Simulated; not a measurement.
input.yaml

```yaml
crystal:
  lattice:
    - [3.6483276435, 0.0, 0.0]
    - [-1.8241638217, 3.1595444206, 0.0]
    - [0.0, 0.0, 5.8327272018]
  atoms:
    - { symbol: Gd, position: [0.3333333333, 0.6666666667, 0.25], spin: 7.372 }
    - { symbol: Gd, position: [0.6666666667, 0.3333333333, 0.75], spin: 7.372 }
hamiltonian:
  xc: pbe
  pseudopotentials:
    kind: paw
    paw:
      Gd: "pseudopotentials/Gd.paw"
basis:
  ecutwfc: 420
  fft_grid_basis: typed
kpoints:
  mp_grid: { grid: [3, 3, 2], shift: [0, 0, 0] }
magnetization:
  spin_polarized: true
scf:
  occupations: { method: fermi_dirac, width: 0.05 }
  lower_state_search: "off"
output:
  stress: true
```

Terminal output

```
Engine: dft, x86_64-unknown-linux-gnu
Pseudopotentials: kind: paw
Pseudopotential: Gd, paw, valence charge 18, recommended cutoff 420 eV (normal) 
Functional definition: PBE
  parameter kappa = 0.804
  parameter beta = 0.06672455060314922
  exchange = pbe_x(kappa = kappa, mu = beta*pi^2/3)
  correlation = pbe_c(beta = beta)
Crystal: 2 atoms, lattice volume = 67.234 Å³
Basis set: ecut = 420 eV, 1315 PW (Γ)
Bands: 31, of which v1, the nominal top of the filled ones, is band 18 counted from 1 (17 counted from 0)
Symmetry: 24 space group operations
Space group: P63/mmc (ITA 194), of the structure as read, at distance tolerance 4.1e-5 Å
Magnetic group: BNS 194.263 (UNI 1493), of the structure as read, at distance tolerance 4.1e-5 Å
k-points: 6 of 18
Non-local potential: Gd, projectors of the file, l = 0: 3, l = 1: 2, l = 2: 2, l = 3: 3
PAW form: soft (Blöchl's): semilocal exchange-correlation on the pseudo side does not see the compensation charge
PAW one-centre angular grid: Gd, 590 points (default); XC on 64 Gauss nodes
Initial density: superposition of atomic densities (chi_scale 0.1, normalization cell)
Starting moments: Σ|m| = 14.744 μB on 2 of 2 sites
Initial wavefunctions: pseudopotential atomic-orbital guess
Functional: x = pbe(κ = 0.804, μ = 0.2195149727645171), c = pbe(β = 0.06672455060314922)
SCF iter   1: F=—  HF=-18659.554020 eV  |F-HF|=—  |Δ(HF+E_count)|=         —  Δρ=2.80e-1 (↑2.19e-1 ↓2.80e-1)  dr2=2.38e0  dr2_m=3.83e1  M=16.336 μB ∫|m|=16.336 μB  β_m=1.00  ethr=3.10e-3  ⟨swp⟩=5.8  Hψ=1375  notcnv=0
spin=Collinear: Kerker preconditioning applied to the charge; magnetization (m = ρ↑ − ρ↓) channel mixes plain (no charge-response kernel on spin).
SCF iter   2: F=—  HF=-18652.598492 eV  |F-HF|=—  |Δ(HF+E_count)|=    6.96e0  Δρ=1.14e-2 (↑1.14e-2 ↓9.67e-3)  dr2=3.53e-2  dr2_m=5.80e-2  M=15.469 μB ∫|m|=15.469 μB  β_m=0.30  ethr=3.10e-3  ⟨swp⟩=2.6  Hψ=927  notcnv=0  defer=7
SCF iter   3: F=—  HF=-18658.921646 eV  |F-HF|=—  |Δ(HF+E_count)|=    6.32e0  Δρ=3.25e-2 (↑6.86e-3 ↓3.25e-2)  dr2=7.51e-1  dr2_m=1.59e-1  M=15.893 μB ∫|m|=15.893 μB  β_m=1.00  ethr=9.81e-5  ⟨swp⟩=3.3  Hψ=848  notcnv=0  defer=8
SCF iter   4: F=—  HF=-18661.295491 eV  |F-HF|=—  |Δ(HF+E_count)|=    2.37e0  Δρ=9.01e-3 (↑9.01e-3 ↓8.06e-3)  dr2=2.22e-1  dr2_m=9.49e-4  M=15.691 μB ∫|m|=15.691 μB  β_m=0.30  ethr=9.81e-5  ⟨swp⟩=3.0  Hψ=812  notcnv=0  defer=8
SCF iter   5: F=—  HF=-18662.946542 eV  |F-HF|=—  |Δ(HF+E_count)|=    1.65e0  Δρ=1.01e-2 (↑9.86e-3 ↓1.01e-2)  dr2=2.83e-1  dr2_m=4.71e-4  M=15.701 μB ∫|m|=15.701 μB  β_m=1.00  ethr=9.81e-5  ⟨swp⟩=2.4  Hψ=778  notcnv=0  defer=7
SCF iter   6: F=—  HF=-18663.777054 eV  |F-HF|=—  |Δ(HF+E_count)|=   8.31e-1  Δρ=1.31e-2 (↑6.11e-3 ↓1.31e-2)  dr2=1.68e-1  dr2_m=3.99e-2  M=15.521 μB ∫|m|=15.521 μB  β_m=0.30  ethr=9.81e-5  ⟨swp⟩=3.9  Hψ=980  notcnv=0  defer=7
SCF iter   7: F=—  HF=-18664.122399 eV  |F-HF|=—  |Δ(HF+E_count)|=   3.45e-1  Δρ=7.68e-3 (↑7.00e-3 ↓7.68e-3)  dr2=1.03e-1  dr2_m=8.77e-3  M=15.490 μB ∫|m|=15.490 μB  β_m=0.30  ethr=9.81e-5  ⟨swp⟩=2.6  Hψ=815  notcnv=0  defer=6
Mixer restart at iter 7: flushing history
spin-set hold released at iteration 7 (site moments contracting): the magnetisation degrees of freedom join the quasi-Newton model from the next iteration; the mixer history was flushed
SCF iter   8: F=—  HF=-18664.278211 eV  |F-HF|=—  |Δ(HF+E_count)|=   1.56e-1  Δρ=4.33e-3 (↑4.33e-3 ↓3.58e-3)  dr2=2.63e-3  dr2_m=9.36e-3  M=15.569 μB ∫|m|=15.569 μB  β_m=0.65  ethr=9.81e-5  ⟨swp⟩=2.2  Hψ=647  notcnv=0  defer=6
SCF iter   9: F=—  HF=-18664.637226 eV  |F-HF|=—  |Δ(HF+E_count)|=   3.59e-1  Δρ=4.64e-2 (↑8.35e-3 ↓4.64e-2)  dr2=1.57e0  dr2_m=2.64e-1  M=14.940 μB ∫|m|=14.940 μB  β_m=0.65  ethr=7.30e-6  ⟨swp⟩=3.8  Hψ=1106  notcnv=0  defer=6
SCF iter  10: F=—  HF=-18664.450205 eV  |F-HF|=—  |Δ(HF+E_count)|=   1.87e-1  Δρ=5.76e-3 (↑7.46e-4 ↓5.76e-3)  dr2=1.86e-2  dr2_m=4.96e-3  M=15.566 μB ∫|m|=15.566 μB  β_m=0.82  ethr=7.30e-6  ⟨swp⟩=4.2  Hψ=1190  notcnv=0  defer=9
SCF iter  11: F=—  HF=-18664.451165 eV  |F-HF|=—  |Δ(HF+E_count)|=   9.61e-4  Δρ=4.38e-3 (↑7.62e-4 ↓4.38e-3)  dr2=1.41e-2  dr2_m=2.26e-3  M=15.561 μB ∫|m|=15.561 μB  β_m=0.88  ethr=7.30e-6  ⟨swp⟩=2.4  Hψ=593  notcnv=0  defer=7
SCF iter  12: F=—  HF=-18664.448478 eV  |F-HF|=—  |Δ(HF+E_count)|=   2.69e-3  Δρ=2.33e-3 (↑2.67e-4 ↓2.33e-3)  dr2=3.35e-3  dr2_m=8.34e-4  M=15.547 μB ∫|m|=15.547 μB  β_m=0.63  ethr=7.30e-6  ⟨swp⟩=2.8  Hψ=685  notcnv=0  defer=7
SCF iter  13: F=—  HF=-18664.447831 eV  |F-HF|=—  |Δ(HF+E_count)|=   6.46e-4  Δρ=1.04e-3 (↑1.49e-4 ↓1.04e-3)  dr2=6.58e-4  dr2_m=1.85e-4  M=15.539 μB ∫|m|=15.539 μB  β_m=0.75  ethr=7.30e-6  ⟨swp⟩=2.0  Hψ=540  notcnv=0  defer=7
SCF iter  14: F=—  HF=-18664.447679 eV  |F-HF|=—  |Δ(HF+E_count)|=   1.53e-4  Δρ=8.94e-5 (↑2.29e-5 ↓8.94e-5)  dr2=2.99e-6  dr2_m=1.67e-6  M=15.535 μB ∫|m|=15.535 μB  β_m=0.88  ethr=1.83e-6  ⟨swp⟩=2.6  Hψ=619  notcnv=0  defer=7
SCF iter  15: F=—  HF=-18664.447682 eV  |F-HF|=—  |Δ(HF+E_count)|=   2.98e-6  Δρ=1.53e-5 (↑9.52e-6 ↓1.53e-5)  dr2=4.03e-7  dr2_m=2.46e-8  M=15.536 μB ∫|m|=15.536 μB  β_m=0.94  ethr=8.31e-9  ⟨swp⟩=2.4  Hψ=588  notcnv=0  defer=7
iter 16 met the thresholds in force, and the SCF goes on: an eigenvalue changes by 0.57 meV, over its tolerance of 0.50 meV (output.eigenvalues, Limitations)
SCF iter  16: F=-18664.447682 eV  HF=-18664.447682 eV  |F-HF|=1.46e-8  |Δ(HF+E_count)|=   1.83e-8  Δρ=7.28e-6 (↑1.63e-6 ↓7.28e-6)  dr2=2.30e-8  dr2_m=9.69e-9  M=15.536 μB ∫|m|=15.536 μB  β_m=0.97  ethr=2.78e-10  ⟨swp⟩=3.2  Hψ=1350  notcnv=0
SCF iter  17: F=-18664.447682 eV  HF=-18664.447682 eV  |F-HF|=5.99e-9  |Δ(HF+E_count)|=  9.93e-10  Δρ=2.62e-6 (↑6.63e-7 ↓2.62e-6)  dr2=5.43e-9  dr2_m=1.02e-9  M=15.536 μB ∫|m|=15.536 μB  ethr=6.40e-11  ⟨swp⟩=2.0  Hψ=1163  notcnv=0
SCF 1 converged in 17 iterations: F = -18664.447682 eV  dr2 = 5.43e-9
SCF converged after 17 iterations
an eigenvalue changed by more than its tolerance at an iteration that met the thresholds in force, so the SCF went on 1 time: the last check found none over its tolerance
Magnetization: 15.5360 μB (25.7680 up, 10.2320 down)
Absolute magnetization: 15.5360 μB (∫|ρ↑−ρ↓|)
Spin contamination: 0.0126 ħ² per cell (⟨S²⟩ above its minimum at these occupations)
Per-site moments (μB) at R_I (Å): [(7.416388356017082, 1.4839650387812937), (7.416388356017081, 1.4839650387812937)]
Free energy (F): -18664.447682 eV
Harris-Foulkes:  -18664.447682 eV  (|F-HF|=5.99e-9)
Internal energy: -18664.418003 eV  (E = F + TS)
E sigma→0 (E₀):  -18664.432842 eV
Entropy (-TS):   -0.029679 eV (-14.839 meV/atom)
Fermi energy:    11.983680 eV
--- Per-component energies (eV) ---
  E_band       = -71.331574
  E_kinetic    = 803.712619
  E_local      = -4275.289801  (includes V_loc(G=0)·N_el)
  E_nonlocal   = 580.425577
  E_hartree    = 1766.263333
  E_xc         = -465.184356
  E_vxc        = -504.144980  (∫ρ·V_xc dr)
  E_paw        = -12899.551803  (= ΣΔE_a)
  E_vpaw       = -208.567616  (= ΣTr[D̂ρ^β])
  E_aug_tail   = 0.000000  (compensation charges beyond the density's cutoff)
  E_ewald      = -4174.793571
  E_smearing   = -0.029679  (= −TS)
  E_closure    = 0.000000  (closes the sum)
  Σ components = -18664.447682   (vs F -18664.447682, Δ=0.00e0)
--- Stress (GPa, compression-positive) ---
       -1.751442       0.000000       0.000000
        0.000000      -1.751442       0.000000
        0.000000       0.000000      -1.084504
  P = ⅓ Tr σ = -1.5291 GPa (-15.291 kbar)
```

Launched by

```sh
dft run input.yaml --threads 1 --pin off --max-ram 3584MiB --backend cpu --events-out ev --progress --plain --runs-dir out
```

On 1 thread of Intel(R) Xeon(R) Platinum 8259CL CPU @ 2.50GHz (Skylake/Cascade Lake) (shared host) this took about 4.4 s of wall time and 4.4 s of CPU time.

With an open f shell the SCF can settle in more than one state.
